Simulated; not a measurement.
# LiAcTe2 in the NaFeO2-type structure

Method: PBEsol, scalar-relativistic; no spin polarisation; PAW, 600 eV, Γ-centred 6×6×6 mesh, 0.05 eV Gaussian smearing; PAW files: the program's generated set soft_2.

```
CELL_PARAMETERS angstrom
2.31431 1.33617 6.99876
-2.31431 1.33617 6.99876
0.00000 -2.67234 6.99876
ATOMIC_POSITIONS crystal
Li 0.50000 0.50000 0.50000
Ac 0.00000 0.00000 0.00000
Te 0.24233 0.24233 0.24233
Te 0.75767 0.75767 0.75767
```

The structure was built from a prototype; whether the compound forms in it isn't claimed.

The cell is relaxed to zero pressure at this level.

The cell has space group R-3m (read at 0.01 Å). In it the stress is -0.04, -0.04, -0.03, 0.00, 0.00, 0.00 GPa and the largest force component 0.000 eV/Å. Each change below starts from this cell, without further relaxation. Stress is in GPa, positive in compression, in the order xx, yy, zz, yz, xz, xy; energies are counted from the cell above.

Q: One atom was moved along a Cartesian axis, and these forces appeared. Which atom, and about how far?
```
atom  Fx (eV/Å)     Fy      Fz
 Li1      0.000  0.000   0.024
 Ac2      0.000  0.000  -0.133
 Te3      0.000  0.000   0.053
 Te4      0.000  0.000   0.055
```

A: Atom 2 (Ac) is moved by 0.02 Å along z; the energy changes by 1.3 meV per cell.

Q: What stress follows from an engineering strain of 2 % in yz, atoms carried along?

A: -0.23, 0.20, 0.00, -0.62, 0.00, 0.00 GPa; the energy changes by 5.0 meV per cell. The gap on the mesh goes from 1.05 eV to 1.02 eV.
```tsv
atom	Fx (eV/Å)	Fy	Fz
Li1	0.000	0.000	0.000
Ac2	0.000	0.000	0.000
Te3	0.000	0.105	-0.004
Te4	0.000	-0.105	0.004
```
The change of the stress over the strain gives a clamped-atom stiffness of about 31 GPa for this component.
In a harmonic crystal the energy would rise by V(½Cε² − σ₀ε), with σ₀ the stress of the unstrained cell, = 5.0 meV, which matches.

Semilocal functionals underestimate band gaps, commonly by a third or more. Scalar-relativistic only: spin–orbit splittings of the heavy atoms' levels are missing.

Time and hardware: 3 timed runs behind this (PBEsol single point; inputs of 4 atoms) needed 8.5 to 21 s of wall time each, on 4 threads of Arm Neoverse V1. Launch command: `dft run input.yaml --threads 4 --pin off --max-ram 4096MiB --backend cpu --events-out ev --progress --plain --runs-dir out`. The hosts were shared, and the program was a development build.
